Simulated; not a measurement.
This run works on a generated trial structure, not on a known crystal.

Input and command of a plane-wave DFT calculation:

```yaml
crystal:
  lattice:
    - [-3.1372354585, -0.0032555458, 0.0109472004]
    - [-1.5889762779, -3.6779413025, 4.6068418775]
    - [-1.5810281083, 3.9415926311, 4.8245346032]
  atoms:
    - { symbol: Cr, position: [1.0157485089, -0.0314239247, 0.0154501992] }
    - { symbol: Si, position: [0.014776041, 0.3483656037, 0.6588521074] }
    - { symbol: Si, position: [0.6885139598, 0.6841687283, 0.9862244736] }
    - { symbol: Si, position: [0.3485426871, 0.0128294831, 0.3186050106] }
    - { symbol: Si, position: [0.0346946106, 0.6653760652, 0.3357627834] }
    - { symbol: Si, position: [0.6700754528, 0.9974230505, 0.6701039449] }
    - { symbol: Si, position: [0.3204285647, 0.3161117701, -0.0072168455] }
    - { symbol: Mo, position: [0.6355926118, 0.3150944518, 0.3456133615] }
    - { symbol: Mo, position: [0.2716275632, 0.6920547719, 0.6766049649] }
basis:
  ecutwfc: 420
kpoints:
  mp_grid: { grid: [8, 8, 8] }
hamiltonian:
  xc: pbe
scf:
  occupations: { method: gaussian, width: 0.2 }
  lower_state_search: "off"
output:
  forces: true
  stress: true
  eigenvalues: true
relax:
  adjacent_minimum: "off"
  f_tol: 0.025
  max_steps: 60
  cell: { stress_tol: 0.25 }
```

```bash
dft run input.yaml --threads 4 --pin off --max-ram 8192MiB --backend cpu --events-out ev --progress --plain --runs-dir out
```

Processor: AMD EPYC (Zen 3), 4 threads, on a host shared with other jobs.

Problem. Estimate time, memory and problem size.

Solution. About 9.3 min, peak memory 1.2 GiB. It solves 42 bands at 260 k points (after reduction by symmetry) with about 2279 plane waves (on the last cell), in 45 SCF iterations over 7 ionic steps.
